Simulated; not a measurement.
Run, LiCl

Input file of the program:

```yaml
crystal:
  lattice:
    - [0.00469382, 2.45548626, 2.41527743]
    - [2.45568475, 0.01276698, 2.40720326]
    - [2.47003254, 2.46176089, -0.00158182]
  atoms:
    - { symbol: Li, position: [0.995762, 0.988107, 0.020472] }
    - { symbol: Cl, position: [0.472891, 0.512728, 0.475275] }
kpoints:
  mp_grid: { grid: [6, 6, 6], shift: [0.5, 0.0, 0.5] }
magnetization:
  spin_polarized: false
scf:
  occupations: { method: fermi_dirac, width: 0.0197 }
  lower_state_search: "off"
  max_iter: 200
hamiltonian:
  pseudopotentials: { kind: paw }
  xc: r2scan
basis:
  ecutwfc: 500
  fft_grid_basis: typed
output:
  forces: true
  stress: true
  eigenvalues: true
  bader: true
  populations: true
  elf: true
  write_potential: true
  volumetric_format: npy
  dos:
    e_range: [-12, 8]
    de: 0.05
    projected: { site_lists: { Cl: [Cl], Li: [Li] } }
checkpoint:
  read: saved_state
```

The run starts from an earlier solution of this cell. 

Excerpt of what it printed:

```
Pseudopotentials: kind: paw
Pseudopotential: Li, paw, valence charge 3, recommended cutoff 500 eV (meta_gga), Li.paw
Pseudopotential: Cl, paw, valence charge 7, recommended cutoff 500 eV (meta_gga), Cl.paw
Functional definition: r2SCAN
  exchange = r2scan_x(k0 = k0, k1 = k1, a1 = a1)
  correlation = r2scan_c
Crystal: 2 atoms, lattice volume = 29.107 Å³
Basis set: ecut = 500 eV, 731 PW (Γ), exchange–correlation on 108×108×108 points (64 copies of the dense FFT grid, shifted against one another)
Bands: 9, of which v1, the nominal top of the filled ones, is band 5 counted from 1 (4 counted from 0)
Symmetry: 1 space group operations
Space group: P1 (ITA 1), of the structure as read, at distance tolerance 3.1e-5 Å
k-points: 108 of 216 (time reversal used)
Initial density: read from a saved state, or passed on in memory by an earlier SCF of this step, an earlier step, the calling program or the single point that the run made first
Functional: x = r2scan, c = r2scan; τ floored in thin density (d = 2e-4 eV/Å³)
SCF iter   1: F=-1292.6884 eV  Δρ=2.84e-4  dr2=3.87e-6  dr2_τ=4.42e-4
SCF iter   2: F=-1292.6885 eV  Δρ=1.46e-4  dr2=3.28e-6  dr2_τ=9.21e-7
SCF iter   3: F=-1292.6885 eV  Δρ=4.87e-5  dr2=1.46e-7  dr2_τ=1.23e-7
SCF iter   4: F=-1292.6885 eV  Δρ=2.03e-5  dr2=3.19e-8  dr2_τ=2.07e-8
Free energy (F): -1292.6885 eV
Harris-Foulkes:  -1292.6885 eV  (|F-HF|=2.04e-7)
Internal energy: -1292.6885 eV  (E = F + TS)
E sigma→0 (E₀):  -1292.6885 eV
Fermi energy:    6.7483 eV
--- Per-component energies (eV) ---
  E_band       = -99.1100
  E_kinetic    = 185.9044
  E_local      = -295.0575  (includes V_loc(G=0)·N_el)
  E_nonlocal   = -4.7192
  E_hartree    = 85.1249
  E_xc         = -116.3747
  E_vxc        = -151.9682  (∫ρ·V_xc dr)
  E_paw        = -688.5389  (= ΣΔE_a)
  E_vpaw       = -11.4285  (= ΣTr[D̂ρ^β])
  E_aug_tail   =  0.0000  (compensation charges beyond the density's cutoff)
  E_vtau       = 7.9077  (kinetic-family band-sum trace: ∫τ·v_τ [+ j·A + Jᵃ·Aᵃ] dr)
  E_ewald      = -458.8911
  E_core_change = -0.1364  (= ΣΔE_core)
  E_smearing   =  0.0000  (= −TS)
--- Forces (eV/Å), atoms counted from 1 ---
  atom   1  Li    -0.0704    -0.3110     0.0079
  atom   2  Cl     0.0703     0.3110    -0.0079
--- Stress (GPa, compression-positive) ---
        5.8498      -0.3504       0.1428
       -0.3504       8.1768      -0.0815
        0.1428      -0.0815       7.2172
  P = ⅓ Tr σ = 7.0813 GPa (70.813 kbar)
--- Löwdin populations: 2 sites ---
  site symbol       q [e]
     0     Li      2.3078
     1     Cl      7.6325
  spilling = 0.0060 (of n_electrons = 10.0000)
```

Origin: a known structure type with other elements, at an estimated volume, so it need not be a known compound.

The run behind this (2 atoms in its input) took 23 s (wall time) on one thread (processor not recorded). The program was a development build.
